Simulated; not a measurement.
Crystal: CrTe.

```
Cr Te
1.0
     3.55919    0.00000    0.00000
     0.00000    3.55919    0.00000
     0.00000    0.00000    3.55919
Cr Te
1 1
Direct
  0.00000 0.00000 0.00000
  0.50000 0.50000 0.50000
```

The cell comes from a database or a generator and needn't be the stable form of this composition.

Base run:

- Program: an electronic-structure code
- Functional: LDA
- Potentials or basis: built-in PAW
- Cutoff: 420 eV (not typed: the program's choice for these potentials)
- k mesh: 6 × 6 × 6
- Occupations: fermi-dirac, width 0.05 eV
- Spin: collinear spin, ferromagnetic start
- Starting moments: [3.0, 0.0] μB
- Hubbard terms: Cr d U = 5 eV

Its results: band gap on the k mesh none (metal or under the smearing width); pressure 0.2 GPa; net moment 4.23 μB per cell; site moments Cr +4.28; Te -0.33 μB.

Task: After a change of settings the same cell gave: band gap on the k mesh none (metal or under the smearing width); pressure -2.4 GPa; net moment 4.12 μB per cell; site moments Cr +4.15; Te -0.30 μB. Which change was it?
A. hubbard terms from Cr d U = 5 eV to Cr d U = 4 eV
B. hubbard terms from Cr d U = 5 eV to Cr d U = 3 eV
C. hubbard terms from Cr d U = 5 eV to none; hubbard projectors from ortho-atomic (the default) to none

Result: B.

Caveats: the magnetic or orbital state may not be the lowest; a cell with one magnetic atom can't hold antiferromagnetic order, which such compounds often take; the PAW data sets come from PBE, with cores solved anew for the run's functional, which leaves a small shift of forces and pressure; the U is typed as a test and isn't derived for this compound; the density of states is complete only up to the lowest level of the last band computed.

Runs at the PBE level aren't shown here.

Timing: 7 timed runs behind this (inputs of 2 atoms) took 1.9 to 2.9 s of wall time each (median 2.6 s), on 2 threads of Arm Neoverse V2. Launch command: `dft run input.yaml --threads 2 --pin off --max-ram 5632MiB --backend cpu --events-out ev --progress --plain --runs-dir out`. The hosts were shared with other jobs. The program was a development build.
